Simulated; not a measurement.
The guess for ZnSn2N2 was proposed by analogy with related compounds (Ibam, No. 72). Its size is a guess.

```
CELL_PARAMETERS angstrom
-3.00000 5.15000 2.80000
3.00000 -5.15000 2.80000
3.00000 5.15000 -2.80000
ATOMIC_POSITIONS crystal
Zn 0.25000 0.25000 0.00000
Zn 0.75000 0.75000 0.00000
Sn 0.67000 0.83000 0.50000
Sn 0.17000 0.67000 0.84000
Sn 0.83000 0.33000 0.16000
Sn 0.33000 0.17000 0.50000
N 0.40000 0.67000 0.07000
N 0.90000 0.83000 0.73000
N 0.10000 0.17000 0.27000
N 0.60000 0.33000 0.93000
```

The calculation used DFT PBE, scalar-relativistic, plane waves, PAW. Cutoff 420 eV, Gaussian smearing, Γ-centred meshes. Cell and atoms relax first on a coarse mesh, the cell is then made exact in the group found at 0.06 to 0.08 Å, and last on a converged mesh; the steps can't lower the symmetry of their start. No spin polarisation.

A guess keeps its type if space group and coordination stay and the shape of the cell changes little (axis ratios within about 15 %, angles within 6°); the volume may change.

**Question.** Does this structure survive the relaxation?

**Answer.** It doesn't keep its type. The symmetry stays Ibam (No. 72). The volume per atom grows by 1.3 %, from 17.3 to 17.5 Å³. The shortest distance goes from 2.02 Å (Zn–N) to 2.08 Å (Zn–N). Counting neighbours within 15 % of an atom's shortest distance, the start has N 2, Sn 1, Zn 4 and the end N 4, Sn 2, Zn 4. In detail, at the end Zn is surrounded by 4 N at 2.08 Å; around Sn lie 2 N at 2.12–2.18 Å; around N lie 2 Zn at 2.08 Å and 2 Sn at 2.12–2.18 Å.

```cif
data_structure
_symmetry_space_group_name_H-M 'P 1'
_symmetry_Int_Tables_number 1
_cell_length_a 6.4190
_cell_length_b 6.4190
_cell_length_c 6.4190
_cell_angle_alpha 122.039
_cell_angle_beta 83.792
_cell_angle_gamma 125.285
_cell_volume 175.33
loop_
_atom_site_label
_atom_site_type_symbol
_atom_site_fract_x
_atom_site_fract_y
_atom_site_fract_z
_atom_site_occupancy
Zn1 Zn 0.25000 0.25000 0.00000 1
Zn2 Zn 0.75000 0.75000 0.00000 1
Sn1 Sn 0.66020 0.05273 0.71293 1
Sn2 Sn 0.16020 0.44727 0.60747 1
Sn3 Sn 0.83980 0.55273 0.39253 1
Sn4 Sn 0.33980 0.94727 0.28707 1
N1 N 0.36307 0.60829 0.97136 1
N2 N 0.86307 0.89171 0.75477 1
N3 N 0.13693 0.10829 0.24523 1
N4 N 0.63693 0.39171 0.02864 1
```

The last run used an 8×8×8 mesh for its 10-atom cell and Gaussian smearing of 0.10 eV. A later test with randomly moved atoms came back to the same energy, though modes that don't fit the test's cell weren't probed. Another cell of the same search, in R-3m, lies 83 meV/atom lower, so this cell isn't the stable form at this level.

Cost: 3 of the runs behind this (PBE cell relaxation; inputs of 5 to 10 atoms) took 41 s to 2.7 min of wall time each, on one thread of Intel Xeon 6975P-C (Granite Rapids). Launch command: `dft run input.yaml --threads 1 --pin off --max-ram 2560MiB --backend cpu --events-out ev --progress --plain --runs-dir out`. The hosts were shared with other jobs. The program was a development build.
